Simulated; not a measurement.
# YbO (rocksalt): the equilibrium volume

At what volume is YbO (rocksalt) free of pressure?

Computed with an electronic-structure code (DFT PBE, scalar-relativistic, plane waves, PAW, unless a step's input says otherwise).

1 further run of the same task is left out (it didn't finish).

## (1) The system as given

The structure is cubic, space group Fm-3m (No. 225). Conventional cell: a = 4.876 Å, b = 4.876 Å, c = 4.876 Å, α = 90.00°, β = 90.00°, γ = 90.00°. Yb (site symmetry m-3m) has 6 O at 2.44 Å as nearest neighbours. O (site symmetry m-3m) is surrounded by 6 Yb at 2.44 Å.

Coordinates:

```cif
data_structure
_symmetry_space_group_name_H-M 'P 1'
_symmetry_Int_Tables_number 1
_cell_length_a 3.4480
_cell_length_b 3.4480
_cell_length_c 3.4480
_cell_angle_alpha 60.000
_cell_angle_beta 60.000
_cell_angle_gamma 60.000
_cell_volume 28.98
loop_
_atom_site_label
_atom_site_type_symbol
_atom_site_fract_x
_atom_site_fract_y
_atom_site_fract_z
_atom_site_occupancy
Yb1 Yb 0.50000 0.50000 0.50000 1
O1 O 0.00000 0.00000 0.00000 1
```

## (2) At the starting volume

input.yaml reads:

```yaml
crystal:
  lattice:
    - [0.0, 2.4380720644, 2.4380720644]
    - [2.4380720644, 0.0, 2.4380720644]
    - [2.4380720644, 2.4380720644, 0.0]
  atoms:
    - { symbol: Yb, position: [0.5, 0.5, 0.5] }
    - { symbol: O, position: [0.0, 0.0, 0.0] }
basis:
  ecutwfc: 420
  ecutrho_ratio: 4
kpoints:
  mp_grid: { grid: [12, 12, 12] }
hamiltonian:
  xc: pbe
scf:
  occupations: { method: gaussian, width: 0.05 }
output:
  forces: true
  stress: true
  eigenvalues: true
```

Started as:

```bash
> dft run input.yaml --threads 8 --pin off --max-ram 15360MiB --backend cpu --events-out ev --progress --plain --runs-dir out
```

What it wrote, cut to the lines that bear on the results:

```text
Warning: RAYON_NUM_THREADS=8 ignored (pool sized by the plan → 8); use --threads N
[...]
Pseudopotentials: kind: paw
Pseudopotential: Yb, paw, valence charge 24, recommended cutoff 420 eV (normal), Yb.paw
Pseudopotential: O, paw, valence charge 6, recommended cutoff 420 eV (normal), O.paw
Functional definition: PBE
[...]
Crystal: 2 atoms, lattice volume = 28.985 Å³
Basis set: ecut = 420 eV, 537 PW (Γ), exchange–correlation on 48×48×48 points (8 copies of the dense FFT grid, shifted against one another)
Bands: 19, of which v1, the nominal top of the filled ones, is band 15 counted from 1 (14 counted from 0)
Symmetry: 48 space group operations
Space group: Fm-3m (ITA 225), of the structure as read, at distance tolerance 3.1e-5 Å
k-points: 72 of 1728
[...]
SCF iter   1: F=—  HF=-14365.639015 eV  |F-HF|=—  |Δ(HF+E_count)|=         —  Δρ=7.48e-3  dr2=1.38e-2  ethr=1.77e-3  ⟨swp⟩=5.8  Hψ=6875  notcnv=0
[...]
SCF iter   8: F=-14365.633777 eV  HF=-14365.633777 eV  |F-HF|=2.54e-9  |Δ(HF+E_count)|=   9.09e-9  Δρ=2.93e-6  dr2=1.59e-9  ethr=3.02e-11  ⟨swp⟩=4.8  Hψ=5394  notcnv=0
[...]
SCF converged after 8 iterations
Free energy (F): -14365.633777 eV
[...]
E sigma→0 (E₀):  -14365.633152 eV
Entropy (-TS):   -0.001251 eV (-0.626 meV/atom)
Fermi energy:    16.532475 eV
[...]
--- Forces (eV/Å), atoms counted from 1 ---
  atom   1  Yb     0.00000000    -0.00000000     0.00000000
  atom   2  O     -0.00000000    -0.00000000    -0.00000000
[...]
--- Stress (GPa, compression-positive) ---
       -3.635389       0.000000      -0.000000
        0.000000      -3.635389       0.000000
        0.000000       0.000000      -3.635389
  P = ⅓ Tr σ = -3.6354 GPa (-36.354 kbar)
--- Band table (eV; the first three rows and the last of 72) ---
  k-point 0: bands = ["-34.9589", "-7.0844", "-7.0844", "-7.0844", "-3.1991", "12.1700", "12.1700", "12.1700", "15.9631", "16.0281", "16.3286", "16.3286", "16.3286", "16.5385", "16.5385", "16.5385", "19.1143", "19.1143", "19.1143"]
[...]
```

Wall time 1 s (8 threads of Arm Neoverse V2, shared host); peak memory 0.35 GiB.

This gives: volume 14.492 Å³/atom, pressure -3.64 GPa, metallic.

## (3) Volume 14.141 Å³/atom

input.yaml: that of step 2 with these lines changed.

```diff
@@ -2,5 +2,5 @@
   lattice:
-    - [0.0, 2.4380720644, 2.4380720644]
-    - [2.4380720644, 0.0, 2.4380720644]
-    - [2.4380720644, 2.4380720644, 0.0]
+    - [0.0, 2.4182144534, 2.4182144534]
+    - [2.4182144534, 0.0, 2.4182144534]
+    - [2.4182144534, 2.4182144534, 0.0]
   atoms:
```

Started as:

```bash
> dft run input.yaml --threads 8 --pin off --max-ram 15360MiB --backend cpu --events-out ev --progress --plain --runs-dir out
```

What it wrote, cut to the lines that bear on the results:

```text
Warning: RAYON_NUM_THREADS=8 ignored (pool sized by the plan → 8); use --threads N
[...]
[... 4 set-up lines as earlier in the session ...]
[...]
Crystal: 2 atoms, lattice volume = 28.282 Å³
Basis set: ecut = 420 eV, 537 PW (Γ), exchange–correlation on 48×48×48 points (8 copies of the dense FFT grid, shifted against one another)
Bands: 19, of which v1, the nominal top of the filled ones, is band 15 counted from 1 (14 counted from 0)
[... 1 set-up line as earlier in the session ...]
Space group: Fm-3m (ITA 225), of the structure as read, at distance tolerance 3.0e-5 Å
k-points: 72 of 1728
[...]
SCF iter   1: F=—  HF=-14365.649519 eV  |F-HF|=—  |Δ(HF+E_count)|=         —  Δρ=7.53e-3  dr2=1.35e-2  ethr=1.77e-3  ⟨swp⟩=5.7  Hψ=6837  notcnv=0
[...]
SCF iter   8: F=-14365.644612 eV  HF=-14365.644612 eV  |F-HF|=9.57e-10  |Δ(HF+E_count)|=   8.88e-9  Δρ=3.86e-6  dr2=2.28e-9  ethr=5.68e-11  ⟨swp⟩=5.2  Hψ=5713  notcnv=0
[...]
SCF converged after 8 iterations
Free energy (F): -14365.644612 eV
[...]
E sigma→0 (E₀):  -14365.644054 eV
Entropy (-TS):   -0.001117 eV (-0.559 meV/atom)
Fermi energy:    16.981563 eV
[...]
--- Forces (eV/Å), atoms counted from 1 ---
  atom   1  Yb     0.00000000     0.00000000     0.00000000
  atom   2  O     -0.00000000     0.00000000     0.00000000
[...]
--- Stress (GPa, compression-positive) ---
       -1.255176       0.000000       0.000000
        0.000000      -1.255176       0.000000
        0.000000       0.000000      -1.255176
  P = ⅓ Tr σ = -1.2552 GPa (-12.552 kbar)
--- Band table (eV; the first three rows and the last of 72) ---
  k-point 0: bands = ["-34.5035", "-6.6063", "-6.6063", "-6.6063", "-2.8663", "12.5461", "12.5461", "12.5461", "16.4512", "16.5351", "16.7669", "16.7669", "16.7669", "16.9901", "16.9901", "16.9901", "19.5541", "19.5541", "19.5541"]
[...]
```

Run time: 0.51 s. Hardware: 8 threads of Arm Neoverse V2, shared host; peak memory 0.34 GiB.

Result: volume 14.141 Å³/atom, pressure -1.26 GPa, metallic.

## (4) Next volume: 13.974 Å³/atom

input.yaml: that of step 3 with these lines changed.

```diff
@@ -2,5 +2,5 @@
   lattice:
-    - [0.0, 2.4182144534, 2.4182144534]
-    - [2.4182144534, 0.0, 2.4182144534]
-    - [2.4182144534, 2.4182144534, 0.0]
+    - [0.0, 2.4086222405, 2.4086222405]
+    - [2.4086222405, 0.0, 2.4086222405]
+    - [2.4086222405, 2.4086222405, 0.0]
   atoms:
```

Started as:

```bash
> dft run input.yaml --threads 8 --pin off --max-ram 15360MiB --backend cpu --events-out ev --progress --plain --runs-dir out
```

What it wrote, cut to the lines that bear on the results:

```text
Warning: RAYON_NUM_THREADS=8 ignored (pool sized by the plan → 8); use --threads N
[...]
[... 4 set-up lines as earlier in the session ...]
[...]
Crystal: 2 atoms, lattice volume = 27.947 Å³
Basis set: ecut = 420 eV, 537 PW (Γ), exchange–correlation on 48×48×48 points (8 copies of the dense FFT grid, shifted against one another)
Bands: 19, of which v1, the nominal top of the filled ones, is band 15 counted from 1 (14 counted from 0)
[... 2 set-up lines as earlier in the session ...]
k-points: 72 of 1728
[...]
SCF iter   1: F=—  HF=-14365.650656 eV  |F-HF|=—  |Δ(HF+E_count)|=         —  Δρ=7.45e-3  dr2=1.30e-2  ethr=1.77e-3  ⟨swp⟩=5.7  Hψ=7010  notcnv=0
[...]
SCF iter   8: F=-14365.645901 eV  HF=-14365.645901 eV  |F-HF|=9.09e-10  |Δ(HF+E_count)|=   4.28e-9  Δρ=3.70e-6  dr2=1.95e-9  ethr=5.12e-11  ⟨swp⟩=5.2  Hψ=5712  notcnv=0
[...]
SCF converged after 8 iterations
Free energy (F): -14365.645901 eV
[...]
E sigma→0 (E₀):  -14365.645332 eV
Entropy (-TS):   -0.001137 eV (-0.569 meV/atom)
Fermi energy:    17.200449 eV
[...]
--- Forces (eV/Å), atoms counted from 1 ---
  atom   1  Yb     0.00000000    -0.00000000    -0.00000000
  atom   2  O     -0.00000000     0.00000000    -0.00000000
[...]
--- Stress (GPa, compression-positive) ---
        0.029800      -0.000000      -0.000000
        0.000000       0.029800       0.000000
        0.000000       0.000000       0.029800
  P = ⅓ Tr σ = 0.0298 GPa (0.298 kbar)
--- Band table (eV; the first three rows and the last of 72) ---
  k-point 0: bands = ["-34.2804", "-6.3714", "-6.3714", "-6.3714", "-2.7009", "12.7327", "12.7327", "12.7327", "16.6583", "16.8187", "16.9815", "16.9815", "16.9815", "17.2115", "17.2115", "17.2115", "19.7707", "19.7707", "19.7707"]
[...]
```

Wall time 0.51 s (8 threads of Arm Neoverse V2, shared host); peak memory 0.34 GiB.

Read off: volume 13.974 Å³/atom, pressure 0.03 GPa, a metal on this mesh.

## (5) The volume search in one table

| step | level | mesh | relaxed | volume (Å³/atom) | pressure (GPa) |
| --- | --- | --- | --- | --- | --- |
| 2 | PBE | 12×12×12 | nothing | 14.492 | -3.64 |
| 3 | PBE | 12×12×12 | nothing | 14.141 | -1.26 |
| 4 | PBE | 12×12×12 | nothing | 13.974 | 0.03 |

How the cell compares, before and after:

| cell as typed | before | after | change |
| --- | --- | --- | --- |
| a (Å) | 3.448 | 3.406 | -1.2 % |
| b (Å) | 3.448 | 3.406 | -1.2 % |
| c (Å) | 3.448 | 3.406 | -1.2 % |
| volume (Å³/atom) | 14.492 | 13.974 | -3.6 % |
| shortest distance (Å) | 2.438 | 2.409 | -1.2 % |
| space group | Fm-3m | Fm-3m | same |

## (6) Outcome

| quantity | value |
| --- | --- |
| volume | 13.974 Å³/atom |
| pressure | 0.03 GPa |
| conventional cell | a = 4.817 Å, b = 4.817 Å, c = 4.817 Å, α = 90.00°, β = 90.00°, γ = 90.00° |
| gap on the mesh | none (metal) |

In words: From the first run shown, the volume went from 14.49 to 13.97 Å³/atom (-3.6 %) in 3 runs, where the pressure is zero within 0.03 GPa. Spin polarisation wasn't allowed in this run. Without a U the filled Yb 4f bands lie too high, so the metal found here may be the functional's error. Spin–orbit coupling is left out, though the cell holds Yb; it splits the 4f levels.
